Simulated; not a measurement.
# Ta₂Mo polymorphs, one row open

Method: DFT PBE, scalar-relativistic, plane waves, PAW. Settings: cutoff 420 eV, Γ-centred meshes spaced at most about 0.3 Å⁻¹, and about 0.25 Å⁻¹ or finer for metals (2π included), Gaussian smearing. No spin polarisation.

All energies are static (0 K, no zero-point motion). Rows are sorted by volume; energies count from the lowest form computed. Coordination counts all near atoms (those within 1.25 times the shortest distance at each site; a plus sign parts nearer from farther groups). The table shows 5 of 8 forms computed.

```csv
row,form,source,atoms,coordination,V (Å³/atom),gap on mesh (eV),ΔE (meV/atom)
1,Cmcm,invented,6,"Ta 8+6, Mo 8+6",17.3,0,?
2,I4/mmm,invented,3,"Ta 14, Mo 8+6",17.3,0,0
3,"cubic Laves (C15) type, Fd-3m",invented,6,"Ta 6+6, Mo 16",18.3,0,541
4,P4/mmm,invented,3,"Ta 4+6, Mo 8+2",20.3,0,824
5,"fluorite type, Fm-3m",invented,3,"Ta 4+6, Mo 8",20.4,0,783
```

The cell of row 1:

```
Ta Mo
1.0
     2.28194   -4.89348    0.00000
     2.28194    4.89348    0.00000
     0.00000    0.00000    4.64976
Ta Mo
4 2
Direct
  0.57876 0.42124 0.75000
  0.74796 0.25204 0.25000
  0.42124 0.57876 0.25000
  0.25204 0.74796 0.75000
  0.91819 0.08181 0.75000
  0.08181 0.91819 0.25000
```

Q: Estimate the missing energy, and say where the row ranks.

A: 62 meV/atom, which puts it above row 2 and below row 3. Counting all near atoms, row 1 has Ta 8+6, Mo 8+6 and the lowest form (row 2) has Ta 14, Mo 8+6.

An observed structure of this formula, if there is one, may be missing.

Spin–orbit coupling, which can matter for Ta, is left out. Cells relaxed within their symmetry can be saddle points. Some candidate types were left out of the draw beforehand, so a known form may be missing.
